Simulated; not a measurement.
Input and output for GeI (chair-type layer): DFT, PBE, all-electron LAPW, scalar-relativistic.

The layer was relaxed from a prototype, whose stability wasn't tested.

Command: `dft run input.yaml --threads 2 --pin off --max-ram 5120MiB --backend cpu --events-out ev --progress --plain --runs-dir out` It took 4.5 min on 2 threads of Arm Neoverse V1, on a shared host, peak memory 0.98 GiB.

```yaml
crystal:
  lattice:
    - [4.3010399613, 0.0, 0.0]
    - [-2.1505199806, 3.7248098692, 0.0]
    - [0.0, 0.0, 21.8096]
  atoms:
    - { symbol: Ge, position: [0.3333333333, 0.6666666667, 0.4842334199] }
    - { symbol: Ge, position: [0.6666666667, 0.3333333333, 0.5157665801] }
    - { symbol: I, position: [0.3333333333, 0.6666666667, 0.366810865] }
    - { symbol: I, position: [0.6666666667, 0.3333333333, 0.633189135] }
kpoints:
  mp_grid: { grid: [12, 12, 1] }
  band_path:
    path:
      - [0.0, 0.0, 0.0]
      - [0.5, 0.0, 0.0]
      - [0.3333333333, 0.3333333333, 0.0]
      - [0.0, 0.0, 0.0]
      - [0.0, 0.0, 0.5]
      - [0.5, 0.0, 0.5]
      - [0.3333333333, 0.3333333333, 0.5]
      - [0.0, 0.0, 0.5]
      - [0.5, 0.0, 0.5]
    npoints: 14
scf:
  occupations: { method: fermi_dirac, width: 0.03 }
hamiltonian:
  xc: pbe
  pseudopotentials: { kind: all_electron, lapw: { basis_error: 0.001 } }
output:
  forces: true
  stress: true
  eigenvalues: true
  populations: true
  dos: { projected: true, de: 0.2, e_range: [-14, 8] }
efield:
  axis: 3
  amplitude: 0
  dipole_correction: true
```

Output:

```
Ge: projections on atomic orbitals take those of the free atom 1s2 2s2 2p6 3s2 3p6 3d10 4s2 4p2, of charge +0.00 (hamiltonian.pseudopotentials.projection_atoms)
I: projections on atomic orbitals take those of the free atom 1s2 2s2 2p6 3s2 3p6 3d10 4s2 4p6 4d10 5s2 5p5, of charge +0.00 (hamiltonian.pseudopotentials.projection_atoms)
LAPW: plane waves up to 8.807 Å⁻¹, error target 1.0e-3 eV per atom; small_component_spin mean_spin; Ge in spheres of 1.258 Å, 22 of its electrons in bands, Dirac shells []; I in spheres of 1.303 Å, 25 of its electrons in bands, Dirac shells [] (how accurate: hamiltonian.pseudopotentials.lapw.basis_error, Limitations)
Engine: dft
Pseudopotentials: kind: all_electron
Pseudopotential: Ge, LAPW, valence charge 22, lapw/all_electron/scalar/gaussian/Ge, Koelling and Harmon's equation, gaussian nucleus
Pseudopotential: I, LAPW, valence charge 25, lapw/all_electron/scalar/gaussian/I, Koelling and Harmon's equation, gaussian nucleus
Functional definition: PBE
  parameter kappa = 0.804
  parameter beta = 0.06672455060314922
  exchange = pbe_x(kappa = kappa, mu = beta*pi^2/3)
  correlation = pbe_c(beta = beta)
Crystal: 4 atoms, lattice volume = 349.402 Å³
Basis set: ecut = 295.5025734431547 eV, 3973 PW (Γ), exchange–correlation at level 2
Bands: 57, of which v1, the nominal top of the filled ones, is band 47 counted from 1 (46 counted from 0)
Symmetry: 6 space group operations
k-points: 19 of 144 (time reversal used)
Non-local potential: Ge, projectors of the file, none
Non-local potential: I, projectors of the file, none
Initial density: superposition of atomic densities (neutral atoms: chi_scale 0, normalization atom)
Initial wavefunctions: plane waves of lowest kinetic energy (no species holds an atomic orbital)
Functional: x = pbe(κ = 0.804, μ = 0.2195149727645171), c = pbe(β = 0.06672455060314922)
iter 1 solved again at ethr=6.08e-4 eV; its pass at ethr=1.00e-1 eV (dr2=5.71e-1 eV) is discarded
SCF iter   1: F=—  HF=-501517.109961 eV  |F-HF|=—  |Δ(HF+E_count)|=         —  Δρ=1.10e-2  dr2=5.70e-1  ethr=6.08e-4  p=0.000 e·Å  D=4.88e-15 V/Å  ΔV_dip=-0.00 eV  dr2_dipole=2.07e-26  V_vac-E_F(+/−)=5.68/5.68 eV  ⟨swp⟩=2.8  Hψ=7075  notcnv=0
efield: sawtooth ramp at fractional position 0.9500 (placed from the atoms, in the widest stretch of the axis that holds none; the zero of the levels goes with the place), width 0.1000; the density the first Hamiltonian is built on has a dipole p = 0.000 e·Å; the dipole correction subtracts the counter field D = 1.06e-15 V/Å, which shifts the + side's vacuum level by -0.00 eV against the − side's; the planar-averaged density in the ramp window peaks in size at 1.5e-7 e/Å³
preconditioner: auto → LDOS  [insulator: Δε(μ)=0.426 eV  Ē_g=10.209 eV  σ=0.030 eV  W_gap=0.66  n_scr=68 (ndim 8)  ℏωp=9.3 eV  f_vac=0.596  D(μ)=0.35/eV (n_scr^D=2)  ε∞_Penn≈1.8  β→1.0]
SCF iter   2: F=—  HF=-501517.043015 eV  |F-HF|=—  |Δ(HF+E_count)|=   6.69e-2  Δρ=3.38e-3  dr2=8.72e-2  ethr=6.07e-4  p=0.000 e·Å  D=5.09e-13 V/Å  ΔV_dip=-0.00 eV  dr2_dipole=3.12e-23  V_vac-E_F(+/−)=4.81/4.81 eV  ⟨swp⟩=3.2  Hψ=3485  notcnv=0
iter 3 solved again at ethr=4.38e-6 eV; its pass at ethr=9.27e-5 eV (dr2=4.12e-3 eV) is discarded
SCF iter   3: F=—  HF=-501516.997229 eV  |F-HF|=—  |Δ(HF+E_count)|=   4.58e-2  Δρ=9.03e-4  dr2=4.10e-3  ethr=4.38e-6  p=0.000 e·Å  D=7.56e-11 V/Å  ΔV_dip=-0.00 eV  dr2_dipole=5.36e-19  V_vac-E_F(+/−)=5.06/5.06 eV  ⟨swp⟩=2.0  Hψ=5583  notcnv=0
SCF iter   4: F=—  HF=-501516.982462 eV  |F-HF|=—  |Δ(HF+E_count)|=         —  Δρ=2.86e-4  dr2=5.11e-4  ethr=4.36e-6  p=0.000 e·Å  D=4.57e-9 V/Å  ΔV_dip=-0.00 eV  dr2_dipole=2.01e-15  V_vac-E_F(+/−)=5.04/5.04 eV  ⟨swp⟩=3.0  Hψ=3087  notcnv=0
the basis was enlarged: its passes take 375.9 KiB over the memory plan, 2 of 2 planned eigensolver slots
SCF iter   5: F=—  HF=-501516.982280 eV  |F-HF|=—  |Δ(HF+E_count)|=   1.82e-4  Δρ=7.04e-5  dr2=2.52e-5  ethr=5.43e-7  p=0.000 e·Å  D=3.56e-7 V/Å  ΔV_dip=-0.00 eV  dr2_dipole=1.23e-11  V_vac-E_F(+/−)=5.04/5.04 eV  ⟨swp⟩=3.0  Hψ=3064  notcnv=0
SCF iter   6: F=—  HF=-501516.982284 eV  |F-HF|=—  |Δ(HF+E_count)|=   3.90e-6  Δρ=2.49e-5  dr2=5.08e-6  ethr=2.69e-8  p=-0.000 e·Å  D=-1.87e-7 V/Å  ΔV_dip=0.00 eV  dr2_dipole=1.52e-12  V_vac-E_F(+/−)=5.03/5.03 eV  ⟨swp⟩=3.0  Hψ=3151  notcnv=0
SCF iter   7: F=—  HF=-501516.982286 eV  |F-HF|=—  |Δ(HF+E_count)|=   1.44e-6  Δρ=1.13e-5  dr2=1.77e-6  ethr=5.40e-9  p=0.000 e·Å  D=6.04e-8 V/Å  ΔV_dip=-0.00 eV  dr2_dipole=2.27e-13  V_vac-E_F(+/−)=5.03/5.03 eV  ⟨swp⟩=3.0  Hψ=3166  notcnv=0
SCF iter   8: F=—  HF=-501516.982286 eV  |F-HF|=—  |Δ(HF+E_count)|=   8.48e-8  Δρ=4.48e-6  dr2=2.09e-7  ethr=1.88e-9  p=0.000 e·Å  D=4.86e-8 V/Å  ΔV_dip=-0.00 eV  dr2_dipole=1.55e-13  V_vac-E_F(+/−)=5.03/5.03 eV  ⟨swp⟩=2.4  Hψ=2980  notcnv=0
SCF iter   9: F=-501516.982286 eV  HF=-501516.982286 eV  |F-HF|=3.61e-9  |Δ(HF+E_count)|=   5.95e-8  Δρ=1.03e-6  dr2=1.10e-8  ethr=2.22e-10  p=-0.000 e·Å  D=-1.67e-8 V/Å  ΔV_dip=0.00 eV  dr2_dipole=1.78e-14  V_vac-E_F(+/−)=5.03/5.03 eV  ⟨swp⟩=3.0  Hψ=3023  notcnv=0
SCF 1 converged in 9 iterations: F = -501516.982286 eV  dr2 = 1.10e-8
NSCF: frozen V_eff on 113 k-points
efield: sawtooth ramp at fractional position 0.9500 (kept from the solve that this one continues, or follows in the run), width 0.1000; the density the first Hamiltonian is built on has a dipole p = -0.000 e·Å; the dipole correction subtracts the counter field D = -1.67e-8 V/Å, which shifts the + side's vacuum level by +0.00 eV against the − side's; the planar-averaged density in the ramp window peaks in size at 3.4e-8 e/Å³
SCF converged after 9 iterations
Free energy (F): -501516.982286 eV
Harris-Foulkes:  -501516.982286 eV  (|F-HF|=3.61e-9)
Internal energy: -501516.981150 eV  (E = F + TS)
E sigma→0 (E₀):  -501516.981718 eV
Entropy (-TS):   -0.001136 eV (-0.284 meV/atom)
Fermi energy:    -0.240240 eV
Dipole field:    D = -0.000000 V/Å  (p = -0.000000 e·Å, saw-weighted, corrected)
Work function:   Φ+ = 5.0317 eV   Φ− = 5.0317 eV
Levels:          The Fermi level and band energies are counted from a zero that moves with the ramp; work functions are not
--- Per-component energies (eV) ---
  E_band       = -5674.217742
  E_kinetic    = 526515.806404
  E_xc         = -14219.156141
  E_efield     = 0.000000  (sawtooth field / dipole correction)
  E_electrostatic = -1013813.631413  (all electrons and nuclei)
  E_smearing   = -0.001136  (= −TS)
  E_closure    = 0.000000  (closes the sum)
  E_atoms      = -501504.356879  (free atoms, spherical and without spin; not in F)
  Σ components = -501516.982286   (vs F -501516.982286, Δ=0.00e0)
  Basis errors (estimates in eV, not in F): energy 5.3e-4 per atom: plane waves 4.8e-4 (2.8e-4 summed), levels above the bands 2.6e-102, relativity 1.4e-8, radial functions 4.8e-5, core shells 1.7e-8; eigenvalues (radial functions only) 1.1e-6; not estimated: angular momenta, meshes, grids; target (lapw.basis_error) 1.0e-3; muffin-tin radii Ge 1.258 Å, I 1.303 Å
--- Forces (eV/Å), atoms counted from 1 ---
  atom   1  Ge     0.00000000     0.00000000     0.00125037
  atom   2  Ge    -0.00000000     0.00000000    -0.00125031
  atom   3  I     -0.00000000     0.00000000    -0.00337455
  atom   4  I      0.00000000     0.00000000     0.00337475
  max |Σ_I F_I| component: 2.60e-7 eV/Å
--- Stress (GPa, compression-positive) ---
        0.011340      -0.000000       0.000000
       -0.000000       0.011340       0.000000
        0.000000       0.000000       0.010071
  P = ⅓ Tr σ = 0.0109 GPa (0.109 kbar)
--- Band table (eV; the first three rows and the last of 19) ---
  k-point 0: bands = ["-175.0205", "-175.0205", "-164.2287", "-164.2279", "-122.1550", "-122.1550", "-121.9406", "-121.9406", "-121.9406", "-121.9406", "-111.3817", "-111.3816", "-111.3474", "-111.3474", "-111.3427", "-111.3427", "-44.9354", "-44.9354", "-44.8656", "-44.8656", "-44.8656", "-44.8656", "-44.6834", "-44.6834", "-44.6834", "-44.6834", "-25.1843", "-25.1843", "-25.1718", "-25.1555", "-25.1555", "-25.1206", "-25.0492", "-25.0492", "-25.0239", "-25.0239", "-13.1338", "-12.7707", "-10.6232", "-5.7796", "-3.0319", "-1.9387", "-1.9387", "-1.2368", "-1.1298", "-1.1298", "-0.2644", "-0.2644", "1.3815", "2.8541", "2.8541", "3.8045", "4.3159", "4.6992", "5.1619", "5.4886", "6.5588"]
  k-point 1: bands = ["-175.0205", "-175.0205", "-164.2287", "-164.2280", "-122.1550", "-122.1550", "-121.9406", "-121.9406", "-121.9406", "-121.9406", "-111.3817", "-111.3816", "-111.3474", "-111.3473", "-111.3427", "-111.3426", "-44.9354", "-44.9354", "-44.8656", "-44.8656", "-44.8656", "-44.8656", "-44.6834", "-44.6834", "-44.6834", "-44.6834", "-25.1876", "-25.1866", "-25.1741", "-25.1529", "-25.1513", "-25.1175", "-25.0536", "-25.0536", "-25.0212", "-25.0194", "-13.1063", "-12.7552", "-10.5743", "-5.8256", "-3.0354", "-2.5655", "-2.0288", "-1.2906", "-1.1557", "-1.0637", "-0.3215", "0.0130", "1.4577", "2.7611", "3.0682", "3.8727", "4.4991", "4.7602", "5.2375", "5.6947", "6.4679"]
  k-point 2: bands = ["-175.0205", "-175.0205", "-164.2286", "-164.2280", "-122.1550", "-122.1550", "-121.9406", "-121.9406", "-121.9406", "-121.9406", "-111.3817", "-111.3816", "-111.3474", "-111.3471", "-111.3429", "-111.3426", "-44.9354", "-44.9353", "-44.8656", "-44.8656", "-44.8656", "-44.8656", "-44.6834", "-44.6834", "-44.6833", "-44.6833", "-25.1938", "-25.1913", "-25.1784", "-25.1475", "-25.1442", "-25.1091", "-25.0628", "-25.0618", "-25.0168", "-25.0109", "-13.0290", "-12.7127", "-10.4280", "-6.0100", "-3.3361", "-3.0496", "-2.2507", "-1.6696", "-1.3708", "-1.2297", "-0.4570", "0.5460", "1.6376", "2.8105", "3.6272", "3.9389", "4.8678", "4.9214", "5.5064", "6.1523", "6.3127"]
  k-point 18: bands = ["-175.0205", "-175.0205", "-164.2283", "-164.2283", "-122.1550", "-122.1550", "-121.9406", "-121.9406", "-121.9406", "-121.9406", "-111.3816", "-111.3816", "-111.3477", "-111.3450", "-111.3450", "-111.3423", "-44.9352", "-44.9352", "-44.8657", "-44.8657", "-44.8657", "-44.8657", "-44.6831", "-44.6831", "-44.6831", "-44.6831", "-25.2181", "-25.1965", "-25.1965", "-25.1317", "-25.0975", "-25.0975", "-25.0890", "-25.0573", "-25.0573", "-24.9697", "-12.5630", "-12.5630", "-8.5818", "-8.5818", "-4.2005", "-3.5334", "-3.5334", "-2.4990", "-2.1953", "-2.1953", "-1.8221", "2.3247", "2.3247", "4.1580", "4.4589", "4.4589", "6.1349", "6.7409", "6.7409", "6.8266", "7.4044"]
--- Löwdin populations: 4 sites ---
  site symbol       q [e]
     0     Ge     31.8778
     1     Ge     31.8778
     2      I     53.0540
     3      I     53.0540
  spilling = 0.000803 (of n_electrons = 170.000000)
```

populations.tsv:

```
# site	symbol	l	j	q
# orbitals = lowdin
# n_electrons = 170.000000
# spilling = 0.000803
# projection_atom_Ge: 1s2 2s2 2p6 3s2 3p6 3d10 4s2 4p2
# projection_atom_I: 1s2 2s2 2p6 3s2 3p6 3d10 4s2 4p6 4d10 5s2 5p5
0	Ge	0_1S	-	1.999993
0	Ge	0_2S	-	1.999650
0	Ge	0_3S	-	1.991944
0	Ge	0_4S	-	1.458404
0	Ge	1_2P	-	5.999994
0	Ge	1_3P	-	5.997992
0	Ge	1_4P	-	2.432749
0	Ge	2_3D	-	9.997040
1	Ge	0_1S	-	1.999993
1	Ge	0_2S	-	1.999650
1	Ge	0_3S	-	1.991944
1	Ge	0_4S	-	1.458404
1	Ge	1_2P	-	5.999994
1	Ge	1_3P	-	5.997992
1	Ge	1_4P	-	2.432749
1	Ge	2_3D	-	9.997040
2	I	0_1S	-	2.000000
2	I	0_2S	-	1.999980
2	I	0_3S	-	1.999714
2	I	0_4S	-	1.996510
2	I	0_5S	-	1.909781
2	I	1_2P	-	6.000000
2	I	1_3P	-	5.999989
2	I	1_4P	-	5.999024
2	I	1_5P	-	5.149667
2	I	2_3D	-	10.000000
2	I	2_4D	-	9.999313
3	I	0_1S	-	2.000000
3	I	0_2S	-	1.999980
3	I	0_3S	-	1.999714
3	I	0_4S	-	1.996510
3	I	0_5S	-	1.909781
3	I	1_2P	-	6.000000
3	I	1_3P	-	5.999989
3	I	1_4P	-	5.999024
3	I	1_5P	-	5.149667
3	I	2_3D	-	10.000000
3	I	2_4D	-	9.999313
```

Next run (both vectors of the relaxed plane scaled by 0.97), as changes to the input before:

```diff
   lattice:
-    - [4.3010399613, 0.0, 0.0]
-    - [-2.1505199806, 3.7248098692, 0.0]
+    - [4.1720087625, 0.0, 0.0]
+    - [-2.0860043812, 3.6130655731, 0.0]
-    npoints: 14
+    npoints: 8
 scf:
   eigenvalues: true
-  populations: true
-  dos: { projected: true, de: 0.2, e_range: [-14, 8] }
 efield:
```

Results part of the output:

```
SCF 1 converged in 8 iterations: F = -501516.931215 eV  dr2 = 1.75e-8
NSCF: frozen V_eff on 65 k-points
efield: sawtooth ramp at fractional position 0.9500 (kept from the solve that this one continues, or follows in the run), width 0.1000; the density the first Hamiltonian is built on has a dipole p = 0.000 e·Å; the dipole correction subtracts the counter field D = 6.58e-11 V/Å, which shifts the + side's vacuum level by -0.00 eV against the − side's; the planar-averaged density in the ramp window peaks in size at 3.9e-8 e/Å³
SCF converged after 8 iterations
Free energy (F): -501516.931215 eV
Harris-Foulkes:  -501516.931215 eV  (|F-HF|=1.49e-7)
Internal energy: -501516.930120 eV  (E = F + TS)
E sigma→0 (E₀):  -501516.930667 eV
Entropy (-TS):   -0.001095 eV (-0.274 meV/atom)
Fermi energy:    0.200740 eV
Dipole field:    D = 0.000000 V/Å  (p = 0.000000 e·Å, saw-weighted, corrected)
Work function:   Φ+ = 4.8663 eV   Φ− = 4.8663 eV
[... lines left out ...]
  atom   4  I      0.00000000     0.00000000    -0.01675065
  max |Σ_I F_I| component: 6.00e-9 eV/Å
--- Stress (GPa, compression-positive) ---
        0.847205      -0.000000       0.000000
       -0.000000       0.847205      -0.000000
        0.000000      -0.000000       0.026221
  P = ⅓ Tr σ = 0.5735 GPa (5.735 kbar)
--- Band table (eV; the first three rows and the last of 19) ---
  k-point 0: bands = ["-174.6735", "-174.6735", "-163.9128", "-163.9116", "-121.8146", "-121.8146", "-121.5906", "-121.5906", "-121.5906", "-121.5906", "-111.0714", "-111.0712", "-111.0300", "-111.0300", "-111.0230", "-111.0230", "-44.5947", "-44.5947", "-44.5223", "-44.5223", "-44.5222", "-44.5222", "-44.3321", "-44.3321", "-44.3321", "-44.3321", "-24.8979", "-24.8979", "-24.8696", "-24.8593", "-24.8593", "-24.8107", "-24.7227", "-24.7227", "-24.6948", "-24.6948", "-12.9508", "-12.5006", "-10.6079", "-5.4574", "-2.7680", "-1.5260", "-1.5260", "-0.6040", "-0.6040", "-0.4976", "0.1788", "0.1788", "1.5580", "3.3270", "3.3270", "4.1734", "4.7493", "4.9929", "5.4703", "5.9790", "6.9517"]
  k-point 1: bands = ["-174.6735", "-174.6735", "-163.9128", "-163.9116", "-121.8146", "-121.8146", "-121.5906", "-121.5906", "-121.5906", "-121.5906", "-111.0714", "-111.0712", "-111.0300", "-111.0299", "-111.0231", "-111.0229", "-44.5947", "-44.5947", "-44.5223", "-44.5223", "-44.5223", "-44.5223", "-44.3321", "-44.3321", "-44.3321", "-44.3321", "-24.9014", "-24.9006", "-24.8737", "-24.8560", "-24.8530", "-24.8073", "-24.7286", "-24.7286", "-24.6911", "-24.6890", "-12.9154", "-12.4801", "-10.5562", "-5.4875", "-2.7665", "-2.1959", "-1.6342", "-0.8033", "-0.6364", "-0.4792", "0.1169", "0.5794", "1.6457", "3.2242", "3.5644", "4.2381", "4.9507", "5.0569", "5.5698", "6.2185", "6.8719"]
  k-point 2: bands = ["-174.6735", "-174.6735", "-163.9127", "-163.9117", "-121.8146", "-121.8146", "-121.5906", "-121.5906", "-121.5906", "-121.5906", "-111.0714", "-111.0712", "-111.0301", "-111.0296", "-111.0233", "-111.0229", "-44.5947", "-44.5947", "-44.5223", "-44.5223", "-44.5223", "-44.5223", "-44.3321", "-44.3321", "-44.3320", "-44.3320", "-24.9082", "-24.9063", "-24.8800", "-24.8487", "-24.8434", "-24.7978", "-24.7402", "-24.7392", "-24.6854", "-24.6784", "-12.8156", "-12.4235", "-10.4014", "-5.6367", "-3.0872", "-2.7677", "-1.8966", "-1.2695", "-0.9369", "-0.7281", "-0.0310", "1.1396", "1.8565", "3.3234", "4.1794", "4.3299", "5.2269", "5.2747", "5.9148", "6.6938", "6.7195"]
  k-point 18: bands = ["-174.6735", "-174.6735", "-163.9122", "-163.9122", "-121.8146", "-121.8146", "-121.5906", "-121.5906", "-121.5906", "-121.5906", "-111.0713", "-111.0713", "-111.0306", "-111.0264", "-111.0264", "-111.0224", "-44.5944", "-44.5944", "-44.5224", "-44.5224", "-44.5224", "-44.5224", "-44.3317", "-44.3317", "-44.3317", "-44.3317", "-24.9390", "-24.9060", "-24.9060", "-24.8265", "-24.7851", "-24.7851", "-24.7752", "-24.7345", "-24.7345", "-24.6278", "-12.2083", "-12.2083", "-8.4062", "-8.4062", "-4.1401", "-3.2690", "-3.2690", "-2.2566", "-1.9331", "-1.9331", "-1.6210", "2.6613", "2.6613", "4.4155", "5.2429", "5.2429", "6.6412", "7.0995", "7.0995", "7.2314", "7.9115"]
```

Spin–orbit coupling is left out, which matters for the heavy atoms.
